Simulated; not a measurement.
Is this TaNbZn₂ structure a true minimum?

It was reached by relaxing an invented guess, and it needn't be the stable form of this composition.

Theory: DFT PBE, scalar-relativistic, plane waves, PAW. Settings: cutoff 420 eV, Γ-centred mesh 12×12×12 on the computed 4-atom cell, Gaussian smearing of 0.10 eV; no spin polarisation.

The cell below (4 atoms, space group P4/mmm (No. 123)) is relaxed within its symmetry.

```cif
data_structure
_symmetry_space_group_name_H-M 'P 1'
_symmetry_Int_Tables_number 1
_cell_length_a 4.0182
_cell_length_b 4.0182
_cell_length_c 3.9939
_cell_angle_alpha 90.000
_cell_angle_beta 90.000
_cell_angle_gamma 90.000
_cell_volume 64.48
loop_
_atom_site_label
_atom_site_type_symbol
_atom_site_fract_x
_atom_site_fract_y
_atom_site_fract_z
_atom_site_occupancy
Ta1 Ta 0.00000 0.00000 0.00000 1
Nb1 Nb 0.50000 0.50000 0.00000 1
Zn1 Zn 0.00000 0.50000 0.50000 1
Zn2 Zn 0.50000 0.00000 0.50000 1
```

For the test a repeat of it with 8 atoms (edges 3.99, 4.02, 8.04 Å) was strained at random (σ = 1.5 % a component), the atoms were moved at random (σ = 0.05 Å), and all was relaxed again on a coarse 6×6×4 mesh (in the run’s order of axes) with 0.20 eV smearing, with no symmetry imposed.

These runs have no spin–orbit coupling, which can matter for Ta.

Question: Is the structure stable against such a distortion?

Answer: It returns, within 1 meV/atom of the unmoved cell on that mesh and with the same symmetry when read at 0.1 Å. No instability shows in this cell; modes of other wave vectors, which need another repeat, aren't tested.

Wall time of the runs, where recorded: PBE single point (8 atoms), 11 s; PBE cell relaxation (2 runs, 4 to 8 atoms), 23 s to 2.9 min each. They ran on one thread of Intel Xeon 6975P-C (Granite Rapids). Launch command: `dft run input.yaml --threads 1 --pin off --max-ram 3072MiB --backend cpu --events-out ev --progress --plain --runs-dir out`. Each time covers all that its run computed. The hosts were shared, so the times are rough. The program was a development build.
